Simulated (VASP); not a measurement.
# LaSe (Fm-3m) in VASP: further runs

The runs below take LaSe through single point, with PBEsol.

All numbers are computed with VASP 6.6.1; they aren't measurements. Logs are shortened: lines on timing, memory, paths and dates and some standing lists are left out, and cuts for length are marked.

**1. Starting point**

The structure is cubic, space group Fm-3m (No. 225). Conventional cell: a = 6.068 Å, b = 6.068 Å, c = 6.068 Å, α = 90.00°, β = 90.00°, γ = 90.00°. La (site symmetry m-3m) is surrounded by 6 Se at 3.03 Å. Se (site symmetry m-3m) has 6 La at 3.03 Å as nearest neighbours.

The cell was built by a generator and isn't the measured one.

**2. Single point, PBEsol**

Input file INCAR:

```
PREC = Accurate
ENCUT = 520
EDIFF = 1E-6
ISMEAR = 0
SIGMA = 0.05
LREAL = F
LASPH = T
NELM = 80
ALGO = Normal
ISIF = 2
LWAVE = F
LCHARG = F
GGA = PS
NBANDS = 16
```

Input file KPOINTS:

```
Automatic mesh
0
Gamma
  10 10 10
```

Input file POSCAR:

```
LaSe
1.0
    0.0000000000      3.0340465809      3.0340465809
    3.0340465809      0.0000000000      3.0340465809
    3.0340465809      3.0340465809      0.0000000000
La Se
1 1
Direct
    0.5000000000      0.5000000000      0.5000000000
    0.0000000000      0.0000000000      0.0000000000
```

Potentials or basis: VASP PAW PBE potentials, release 64 (La, Se).

The run is started by

```bash
cat potpaw_PBE.64/La/POTCAR potpaw_PBE.64/Se/POTCAR > POTCAR
mpirun -np 1 vasp_std > vasp.out
```

OUTCAR:

```text
PREC = Accurate
   ENCUT = 520
   EDIFF = 1E-6
   ISMEAR = 0
   LREAL = F
   LASPH = T
   NELM = 80
   ISIF = 2
   GGA = PS

 ion  position               nearest neighbor table
   1  0.500  0.500  0.500-   2 3.03   2 3.03   2 3.03   2 3.03   2 3.03   2 3.03
   2  0.000  0.000  0.000-   1 3.03   1 3.03   1 3.03   1 3.03   1 3.03   1 3.03

  LATTYP: Found a face centered cubic cell.
 ALAT       =     6.0680931618

  Lattice vectors:

 A1 = (   0.0000000000,   3.0340465809,   3.0340465809)
 A2 = (   3.0340465809,   0.0000000000,   3.0340465809)
 A3 = (   3.0340465809,   3.0340465809,   0.0000000000)

Analysis of symmetry for initial positions (statically):
=====================================================================
 Subroutine PRICEL returns:
 Original cell was already a primitive cell.

 Routine SETGRP: Setting up the symmetry group for a
 face centered cubic supercell.

 Subroutine GETGRP returns: Found 48 space group operations
 (whereof 48 operations were pure point group operations)
 out of a pool of 48 trial point group operations.

The static configuration has the point symmetry O_h .

Analysis of symmetry for dynamics (positions and initial velocities):
=====================================================================
 Subroutine PRICEL returns:
 Original cell was already a primitive cell.

 Routine SETGRP: Setting up the symmetry group for a
 face centered cubic supercell.

 Subroutine GETGRP returns: Found 48 space group operations
 (whereof 48 operations were pure point group operations)
 out of a pool of 48 trial point group operations.

The dynamic configuration has the point symmetry O_h .

 Subroutine INISYM returns: Found 48 space group operations
 (whereof 48 operations are pure point group operations),
 and found     1 'primitive' translations

----------------------------------------------------------------------------------------

                                     Primitive cell

  volume of cell :      55.8595

  direct lattice vectors                    reciprocal lattice vectors
     0.000000000  3.034046581  3.034046581    -0.164796415  0.164796415  0.164796415
     3.034046581  0.000000000  3.034046581     0.164796415 -0.164796415  0.164796415
     3.034046581  3.034046581  0.000000000     0.164796415  0.164796415 -0.164796415

  length of vectors
     4.290789824  4.290789824  4.290789824     0.285435764  0.285435764  0.285435764

  position of ions in fractional coordinates (direct lattice)
     0.500000000  0.500000000  0.500000000
     0.000000000  0.000000000  0.000000000

  ion indices of the primitive-cell ions
   primitive index   ion index
                 1           1
                 2           2

----------------------------------------------------------------------------------------

 KPOINTS: Automatic mesh

Automatic generation of k-mesh.
 Grid dimensions read from file:
 generate k-points for:   10   10   10

 Generating k-lattice:

  Cartesian coordinates                     Fractional coordinates (reciprocal lattice)
    -0.016479642  0.016479642  0.016479642     0.100000000  0.000000000  0.000000000
     0.016479642 -0.016479642  0.016479642     0.000000000  0.100000000  0.000000000
     0.016479642  0.016479642 -0.016479642     0.000000000  0.000000000  0.100000000

  Length of vectors
     0.028543576  0.028543576  0.028543576

  Shift w.r.t. Gamma in fractional coordinates (k-lattice)
     0.000000000  0.000000000  0.000000000

 Subroutine IBZKPT returns following result:
 ===========================================

 Found     47 irreducible k-points:

 Following reciprocal coordinates:
            Coordinates               Weight
  0.000000  0.000000  0.000000      1.000000
  0.100000  0.000000  0.000000      8.000000
  0.200000  0.000000  0.000000      8.000000
  0.300000  0.000000  0.000000      8.000000
  0.400000  0.000000  0.000000      8.000000
  0.500000  0.000000  0.000000      4.000000
[... 16 lines left out ...]
  0.300000  0.300000  0.000000      6.000000
  0.400000  0.300000  0.000000     24.000000
 [... further k-points ...]
   k-points           NKPTS =     47   k-points in BZ     NKDIM =     47   number of bands    NBANDS=     16
   number of dos      NEDOS =    301   number of ions     NIONS =      2
   total plane-waves  NPLWV =  32768
   dimension x,y,z NGX =    32 NGY =   32 NGZ =   32
   dimension x,y,z NGXF=    64 NGYF=   64 NGZF=   64
   ions per type =               1   1
   NGX,Y,Z   is equivalent  to a cutoff of  12.40, 12.40, 12.40 a.u.
   NGXF,Y,Z  is equivalent  to a cutoff of  24.80, 24.80, 24.80 a.u.
 SYSTEM =  unknown system
   PREC   = accura    normal or accurate (medium, high low for compatibility)
   ISTART =      0    job   : 0-new  1-cont  2-samecut
   ICHARG =      2    charge: 1-file 2-atom 10-const
   ISPIN  =      1    spin polarized calculation?
   LNONCOLLINEAR =      F non collinear calculations
   LSORBIT =      F    spin-orbit coupling
   LASPH  =      T    aspherical Exc in radial PAW
   ENCUT  =  520.0 eV  38.22 Ry    6.18 a.u.   7.98  7.98  7.98*2*pi/ulx,y,z
   NELM   =     80;   NELMIN=  2; NELMDL= -5     # of ELM steps
   EDIFF  = 0.1E-05   stopping-criterion for ELM
   LREAL  =      F    real-space projection
   EDIFFG = 0.1E-04   stopping-criterion for IOM
   NSW    =      0    number of steps for IOM
   IBRION =     -1    ionic relax: 0-MD 1-quasi-New 2-CG
   NFREE  =      0    steps in history (QN), initial steepest desc. (CG)
   ISIF   =      2    stress and relaxation
   ISYM   =      2    0-nonsym 1-usesym 2-fastsym
   POTIM  = 0.5000    time-step for ionic-motion
   TEBEG  =    0.0;   TEEND  =   0.0 temperature during run
   PSTRESS=    0.0 pullay stress
   NELECT =      17.0000    total number of electrons
   NUPDOWN=      -1.0000    fix difference up-down
   EMIN   =  10.00;   EMAX   =-10.00  energy-range for DOS
   EFERMI =   0.00;   METHOD = LEGACY
   ISMEAR =     0;   SIGMA  =   0.05  broadening in eV -4-tet -1-fermi 0-gaus
   EFERMI_NEDOS =   21; number of points for ismear=-14 and -15
   IALGO  =     38    algorithm
   IMIX   =      4    mixing-type and parameters
     AMIX     =   0.40;   BMIX     =  1.00
     AMIX_MAG =   1.60;   BMIX_MAG =  1.00
  volume/ion in A,a.u.               =      27.93       188.48
  Fermi-wavevector in a.u.,A,eV,Ry     =   1.101181  2.080931 16.498433  1.212601
  Thomas-Fermi vector in A             =   2.237605
   LORBIT       =      0    0 simple, 1 ext, 2 COOP (PROOUT), +10 PAW based schemes
   GGA     = PS    functional components
   LHFCALC =     F    Hartree Fock is set to
   AEXX    =    0.0000 exact exchange contribution
   IVDW    =     0    specifies the selected vdW correction
   LEPSILON=     F    determine dielectric tensor
   LRPA    =     F    only Hartree local field effects (RPA)
 non-spin polarized calculation
 Gauss-broadening in eV      SIGMA  =   0.05
  energy-cutoff  :      520.00
  volume of cell :       55.86
 maximum number of plane-waves:      1524
   NGX = 15   NGY = 15   NGZ = 15

 number of electron      17.0000001 magnetization

 Free energy of the ion-electron system (eV)
  ---------------------------------------------------
  ext. energy  EPLUGINS =         0.00000000
  ---------------------------------------------------
  free energy    TOTEN  =       -13.24512532 eV

  energy without entropy =      -13.24412227  energy(sigma->0) =      -13.24462380

 E-fermi :   7.8622     XC(G=0): -10.0042

 val. band max:        7.8526146186   @ k =  -0.1000   0.1000   0.0000
 cond. band min:       7.9134097249   @ k =   0.1000   0.0000   0.0000
 fundamental gap:      0.0607951063
 Fermi energy:         7.8622237007

 k-point     1 :       0.0000    0.0000    0.0000
  band No.  band energies     occupation
      1     -25.3849      2.00000
      2      -8.9720      2.00000
      3      -8.9720      2.00000
      4      -8.9720      2.00000
      5      -6.2682      2.00000
      6       4.9321      2.00000
[... 8 lines left out ...]
     15       9.0975      0.00000
     16       9.7157      0.00000

 k-point     2 :       0.1000    0.0000    0.0000
  band No.  band energies     occupation
      1     -25.3801      2.00000
      2      -9.0971      2.00000
      3      -8.9755      2.00000
      4      -8.9755      2.00000
      5      -6.1138      2.00000
      6       4.5237      2.00000
[... 8 lines left out ...]
     15       9.3184      0.00000
     16       9.7171      0.00000

 k-point     3 :       0.2000    0.0000    0.0000
  band No.  band energies     occupation
      1     -25.3676      2.00000
      2      -9.3778      2.00000
      3      -8.9847      2.00000
      4      -8.9847      2.00000
      5      -5.7530      2.00000
      6       3.7118      2.00000
[... 8 lines left out ...]
     15       9.7208      0.00000
     16       9.8212      0.00000

 k-point     4 :       0.3000    0.0000    0.0000
  band No.  band energies     occupation
      1     -25.3521      2.00000
      2      -9.6659      2.00000
      3      -8.9959      2.00000
      4      -8.9959      2.00000
      5      -5.3582      2.00000
      6       2.9421      2.00000
[... 8 lines left out ...]
     15       9.7253      0.00000
     16      10.0089      0.00000
[... 324 lines left out ...]
 k-point    22 :      -0.2000    0.2000    0.0000
  band No.  band energies     occupation
      1     -25.3469      2.00000
      2      -9.6135      2.00000
      3      -9.1276      2.00000
      4      -8.9840      2.00000
      5      -5.3902      2.00000
      6       2.8678      2.00000
[... 8 lines left out ...]
     15       9.6925      0.00000
     16       9.9910      0.00000

 k-point    23 :       0.3000    0.3000    0.0000
  band No.  band energies     occupation
      1     -25.3418      2.00000
      2      -9.4721      2.00000
      3      -9.1059      2.00000
      4      -9.1059      2.00000
      5      -5.7500      2.00000
      6       3.1631      2.00000
[... 8 lines left out ...]
     15       9.8661      0.00000
     16       9.9116      0.00000

 k-point    24 :       0.4000    0.3000    0.0000
  band No.  band energies     occupation
      1     -25.3320      2.00000
      2      -9.5275      2.00000
      3      -9.1475      2.00000
      4      -9.1252      2.00000
      5      -5.7686      2.00000
      6       3.3657      2.00000
[... 8 lines left out ...]
     15       9.7634      0.00000
     16       9.9338      0.00000

 [... further k-points ...]
[... 5 lines left out ...]
  --------------------------------------------------------------------------------------
  -------------------------------------------------------------------------------------
  Total       -0.6202617     -0.6202617     -0.6202617      0.0000000      0.0000000     -0.0000000
  in kB      -17.7905259    -17.7905259    -17.7905259      0.0000000      0.0000000     -0.0000000
  external PRESSURE =     -17.7905259 kB  Pullay stress =       0.0000000 kB

 VOLUME and BASIS-vectors are now :
 -----------------------------------------------------------------------------
  energy-cutoff  :      520.00
  volume of cell :       55.86
      direct lattice vectors                 reciprocal lattice vectors
     0.000000000  3.034046581  3.034046581    -0.164796415  0.164796415  0.164796415
     3.034046581  0.000000000  3.034046581     0.164796415 -0.164796415  0.164796415
     3.034046581  3.034046581  0.000000000     0.164796415  0.164796415 -0.164796415

 POSITION                                       TOTAL-FORCE (eV/Angst)
 -----------------------------------------------------------------------------------
      3.03405      3.03405      3.03405        -0.000000      0.000000      0.000000
      0.00000      0.00000      0.00000         0.000000     -0.000000     -0.000000
 -----------------------------------------------------------------------------------
    total drift:                                0.000000     -0.000000      0.000000

  FREE ENERGIE OF THE ION-ELECTRON SYSTEM (eV)
  ---------------------------------------------------
  free  energy   TOTEN  =       -13.2451253234 eV

  energy  without entropy=      -13.2441222737  energy(sigma->0) =      -13.24462380
```

Run time: 58 s. Hardware: 1 thread of AMD EPYC 7R13 (Zen 3), shared host; peak memory 0.18 GiB.

Results:

```
Free energy            : -13.2451 eV
Pressure               : -1.8 GPa
Band gap on the k mesh : none (metal or under the smearing width)
```

Levels at points of the mesh, in eV from the Fermi level:
```tsv
k point	band 6	band 7	band 8	band 9	band 10	band 11	band 12	band 13
(0.00, 0.00, 0.00)	-2.93	-2.93	-2.93	0.08	0.08	0.08	0.97	0.97
(0.50, 0.00, 0.00)	-5.64	-4.47	-4.47	0.98	1.39	1.39	1.70	1.70
(0.50, 0.50, 0.00)	-3.74	-3.12	-3.12	-1.82	1.54	1.55	1.65	1.65
```

Caveat: the PAW data sets were made with another functional, which shifts forces and pressure a little.

**3. Single point, PBEsol**

This run uses another cell than the first one, of 27.26 Å³/atom, 0.976 times its volume.

Input file INCAR:

```
PREC = Accurate
ENCUT = 520
EDIFF = 1E-7
ISMEAR = 0
SIGMA = 0.05
LREAL = False
LASPH = True
NELM = 60
ALGO = Normal
ISIF = 2
LWAVE = False
LCHARG = True
GGA = PS
LELF = True
LVHAR = True
NBANDS = 16
```

Input file KPOINTS:

```
regular mesh
0
Gamma
  10 10 10
```

Input file POSCAR:

```
LaSe
1.0
    0.0000000000      3.0097618410      3.0097618410
    3.0097618410      0.0000000000      3.0097618410
    3.0097618410      3.0097618410      0.0000000000
La Se
1 1
Direct
    0.5000000000      0.5000000000      0.5000000000
    0.0000000000      0.0000000000      0.0000000000
```

Potentials or basis: VASP PAW PBE potentials, release 64 (La, Se).

The run is started by

```bash
cat potpaw_PBE.64/La/POTCAR potpaw_PBE.64/Se/POTCAR > POTCAR
mpirun -np 1 vasp_std > vasp.out
```

Wall time 67 s (1 thread of AMD EPYC 7R13 (Zen 3), shared host); peak memory 0.17 GiB.

The run converged. Its results:

```
Free energy            : -13.2526 eV
Pressure               : 0.0 GPa
Band gap on the k mesh : none (metal or under the smearing width)
```

Levels at points of the mesh, in eV from the Fermi level:
```tsv
k point	band 7	band 8	band 9	band 10	band 11	band 12
(0.00, 0.00, 0.00)	-2.92	-2.92	0.07	0.07	0.07	1.00
(0.50, 0.00, 0.00)	-4.52	-4.52	1.04	1.47	1.47	1.79
(0.50, 0.50, 0.00)	-3.10	-3.10	-1.87	1.62	1.63	1.75
```

Caveat: the PAW data sets were made with another functional, which shifts forces and pressure a little.
